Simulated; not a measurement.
Level of theory: DFT PBE, scalar-relativistic, plane waves, PAW. All cells share a 420 eV cutoff and Γ-centred k meshes spaced about 0.3 Å⁻¹ or finer (0.25 for metals, 2π included). No spin polarisation.

These are static total energies at zero pressure.

Two forms of ZnCd2SeS2 were relaxed alike.

A.

```yaml
crystal:
  lattice:
    - [-2.05994, 2.05994, 8.85852]
    - [2.05994, -2.05994, 8.85852]
    - [2.05994, 2.05994, -8.85852]
  atoms:
    - { symbol: Zn, position: [0.00000, 0.00000, 0.00000] }
    - { symbol: Cd, position: [0.34402, 0.34402, 0.00000] }
    - { symbol: Cd, position: [0.65599, 0.65599, 0.00000] }
    - { symbol: Se, position: [0.25000, 0.75000, 0.50000] }
    - { symbol: S, position: [0.56987, 0.06987, 0.50000] }
    - { symbol: S, position: [0.93013, 0.43013, 0.50000] }
```

B.

```yaml
crystal:
  lattice:
    - [4.12720, 0.00000, 0.00000]
    - [-2.06360, 3.57426, 0.00000]
    - [0.00000, 0.00000, 10.23494]
  atoms:
    - { symbol: Zn, position: [0.00000, 0.00000, 0.00094] }
    - { symbol: Cd, position: [0.33333, 0.66667, 0.31853] }
    - { symbol: Cd, position: [0.66667, 0.33333, 0.68611] }
    - { symbol: Se, position: [0.33333, 0.66667, 0.57851] }
    - { symbol: S, position: [0.66667, 0.33333, 0.93554] }
    - { symbol: S, position: [0.00000, 0.00000, 0.23037] }
```

Question: Which would you expect to be lower, and how large is the difference?

Answer: A is lower, by 18 meV/atom. A has space group I-4m2 (No. 119), 25.1 Å³/atom and a gap of 0.94 eV on its mesh; B has space group P3m1 (No. 156), 25.2 Å³/atom and a gap of 0.66 eV. Counting S or Se atoms around Cd and Zn (for each partner element, those within 1.25 times its shortest distance or 1.15 times the sum of covalent radii, where it is the nearest in units of that sum or under 1.3), A and B both have Zn 4, Cd 4. Both come from trial cells of a structure search, whose lowest cell (Imm2, 25.1 Å³/atom) lies 11 meV/atom below the lower of the two.

Kohn–Sham gaps at this level usually fall short of measured ones. Cells relaxed within their symmetry can be saddle points. Some candidate types were left out of the draw beforehand, so a known form may be missing.

Cost: 3 of the runs behind this (PBE cell relaxation; inputs of 6 atoms) took 89 s to 3.4 min of wall time each, on one thread of Intel Xeon Platinum 8488C (Sapphire Rapids). Launch command: `dft run input.yaml --threads 1 --pin off --max-ram 2560MiB --backend cpu --events-out ev --progress --plain --runs-dir out`. The hosts were shared, so the times are rough. The program was a development build.
